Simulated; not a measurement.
**Stability test of a AgBi2 cell**

Method: DFT PBE, scalar-relativistic, plane waves, PAW. Cutoff 420 eV; k points 12×12×12 on the computed 3-atom cell (Γ-centred); Gaussian smearing, width 0.10 eV; no spin polarisation.

The cell below (3 atoms, Fm-3m (No. 225)) is relaxed within its symmetry. It is a trial structure, and others of AgBi2 can lie lower.

```yaml
crystal:
  lattice:
    - [0.00000, 3.54594, 3.54594]
    - [3.54594, 0.00000, 3.54594]
    - [3.54594, 3.54594, 0.00000]
  atoms:
    - { symbol: Ag, position: [0.00000, 0.00000, 0.00000] }
    - { symbol: Bi, position: [0.25000, 0.25000, 0.25000] }
    - { symbol: Bi, position: [0.75000, 0.75000, 0.75000] }
```

For the test a repeat of it with 6 atoms was strained at random by about 1.5 %, the atoms were moved at random (σ = 0.05 Å), and all was relaxed without symmetry on a coarse k mesh with 0.1 eV smearing.

The k mesh leaves about 4 meV/atom of noise in metals. Spin–orbit coupling is left out.

Problem. Is the structure stable against such a distortion?

Solution. It returns to Fm-3m (No. 225), within 1 meV/atom of the start's energy. So it is a local minimum, stable against the distortions that fit this cell and this draw; softer or longer ones aren't excluded.

Cost: 3 runs of about 16 core-minutes in all, on Arm Neoverse V1 (shared hosts).